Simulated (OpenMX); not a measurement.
# TiO in OpenMX: the effect of dispersion

The system is TiO.

```
CELL_PARAMETERS angstrom
3.00939 0.00000 0.00000
0.00000 3.00939 0.00000
0.00000 0.00000 3.68042
ATOMIC_POSITIONS crystal
Ti 0.00000 0.00000 0.00000
O 0.00000 0.00000 0.50000
```

The cell was built by a generator and needn't be a form met in nature.

Alike in all runs:

* Program: OpenMX 3.8.5
* Task: single point
* Functional: PBE
* Potentials or basis: OpenMX 2013 PBE set, Ti7.0-s3p2d2, O6.0-s2p2d1, grid cutoff 400 Ry
* k mesh: 7 × 7 × 5
* Occupations: fermi-dirac, width 0.05 eV
* Spin: no spin polarisation

**Question.** One run gave: pressure -2.5 GPa. Which dispersion did it use?
A. D3(BJ)
B. none
C. D3
D. D4

**Answer.** A.

```csv
dispersion,pressure (GPa)
none,0.0
D3,-1.7
D3(BJ),-2.5
D4,-1.8
```

Caveats: the basis of atomic orbitals isn't converged, which shifts pressures, moduli and gaps; pairwise dispersion overbinds metals, which lowers pressure and volume (some runs).

Not every run made on this cell is shown here.

Wall time of the runs with 2 atoms in the input: PBE single point, 52 s; PBE+D3(BJ) single point, 52 s; PBE+D3 single point, 52 s; PBE+D4 single point, 52 s. They ran on one thread of Arm Neoverse V1. This isn't a like-for-like benchmark. The hosts were shared with other jobs.
